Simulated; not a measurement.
A crystal relaxed with r2SCAN has space group P-4m2 (No. 115) and a = 4.165 Å, c = 11.954 Å.

| atom | site | x | y | z |
| --- | --- | --- | --- | --- |
| B | 1a | 0.0000 | 0.0000 | 0.0000 |
| Xx | 2g | 0.0000 | 0.5000 | 0.1030 |
| Ga | 2f | 0.5000 | 0.5000 | 0.2358 |
| Xx | 2g | 0.5000 | 0.0000 | 0.3677 |
| Ga | 1d | 0.0000 | 0.0000 | 0.5000 |

The r2SCAN gap is direct at Γ: 0.11 eV. HSE06 gives a direct gap of 0.51 eV at Γ. Meshes: r2SCAN 6×6×2, HSE06 4×4×2.

Problem. Which element is Xx?
A. Nb
B. V
C. Sb
D. N

Solution. C. Xx is Sb: an ordered 8-atom cell of Ga3BSb4 on the zincblende lattice (P-4m2). Around B lie 4 Sb at 2.42 Å; around Sb lie 2 B at 2.42 Å and 2 Ga at 2.62 Å; around Ga lie 4 Sb at 2.61–2.62 Å; around Sb lie 4 Ga at 2.61–2.62 Å; around Ga lie 4 Sb at 2.62 Å.

The cell comes from a prototype generator: it can be a known phase or a hypothetical one. Spin polarisation is off.

No spin-orbit coupling is included; it can move band edges with weight on the heavy atoms by tenths of an eV.

Gaps or overlaps of about a tenth of an eV are at the limit of these meshes: between the points read a gap can be smaller or closed.

The meshes of the hybrids are coarse, so their gaps aren't converged to the digits shown.

Timing: 5 timed runs behind this (inputs of 8 atoms) took 13 s to 2.2 min of wall time each (median 37 s), on 4 threads of Intel Xeon Platinum 8488C (Sapphire Rapids). For example: r2SCAN single point, 13 s; r2SCAN relaxation, 61 s; HSE06 single point, 2.2 min. This isn't a like-for-like benchmark. The hosts were shared, so the times are rough. The program was a development build.
